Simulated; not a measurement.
Level of theory: DFT PBE, scalar-relativistic, plane waves, PAW. All cells share a 420 eV cutoff and Γ-centred k meshes spaced at most about 0.3 Å⁻¹ (about 0.25 or finer for metals, 2π included). No spin polarisation.

Each guess is relaxed in cell and atoms at zero pressure, on a coarse mesh first where it starts far from rest and then on a converged one. The steps can't lower the symmetry of the start, but it can rise. Energies are static (0 K, no zero-point motion).

Two unrelaxed guesses for Mg2Cd3Te:

A.

```cif
data_structure
_symmetry_space_group_name_H-M 'P6/mmm'
_symmetry_Int_Tables_number 191
_cell_length_a 4.6163
_cell_length_b 4.6163
_cell_length_c 7.8212
_cell_angle_alpha 90.000
_cell_angle_beta 90.000
_cell_angle_gamma 120.000
_cell_volume 144.34
loop_
_atom_site_label
_atom_site_type_symbol
_atom_site_symmetry_multiplicity
_atom_site_Wyckoff_symbol
_atom_site_fract_x
_atom_site_fract_y
_atom_site_fract_z
_atom_site_occupancy
Mg1 Mg 2 e 0.00000 0.00000 0.64137 1
Cd1 Cd 3 g 0.50000 0.00000 0.50000 1
Te1 Te 1 a 0.00000 0.00000 0.00000 1
```

B.

```cif
data_structure
_symmetry_space_group_name_H-M 'P6mm'
_symmetry_Int_Tables_number 183
_cell_length_a 5.9881
_cell_length_b 5.9881
_cell_length_c 4.2059
_cell_angle_alpha 90.000
_cell_angle_beta 90.000
_cell_angle_gamma 120.000
_cell_volume 130.61
loop_
_atom_site_label
_atom_site_type_symbol
_atom_site_symmetry_multiplicity
_atom_site_Wyckoff_symbol
_atom_site_fract_x
_atom_site_fract_y
_atom_site_fract_z
_atom_site_occupancy
Mg1 Mg 2 b 0.66667 0.33333 0.96314 1
Cd1 Cd 3 c 0.50000 0.50000 0.45952 1
Te1 Te 1 a 0.00000 0.00000 0.88881 1
```

**Question.** Do they relax into the same structure? If not, which is lower?

**Answer.** No. B ends lower, by 93 meV/atom. A: P6/mmm at 24.1 Å³/atom → P6/mmm at 38.4 Å³/atom; B: P6mm at 21.8 Å³/atom → P6mm at 26.2 Å³/atom. Counting Cd or Mg atoms around Te (for each partner element, those within 1.25 times its shortest distance or 1.15 times the sum of covalent radii, where it is the nearest in units of that sum or under 1.3), the end of A has Te 2 and the end of B has Te 6. End of A. Conventional cell: a = 5.719 Å, c = 8.139 Å. Mg is surrounded by 1 Te at 2.60 Å, 1 Mg at 2.94 Å and 6 Cd at 3.22 Å; Cd has 4 Cd at 2.86 Å and 4 Mg at 3.22 Å; around Te lie 2 Mg at 2.60 Å. End of B. Conventional cell: a = 6.021 Å, c = 5.010 Å. Around Mg lie 6 Cd at 3.02–3.08 Å, 3 Mg at 3.48 Å and 3 Te at 3.66 Å; Cd is surrounded by 4 Cd at 3.01 Å, 4 Mg at 3.02–3.08 Å and 2 Te at 3.32 Å; Te is surrounded by 6 Cd at 3.32 Å and 6 Mg at 3.66 Å.

Ends held by symmetry can be saddle points. These runs have no spin–orbit coupling, which can matter for Te.
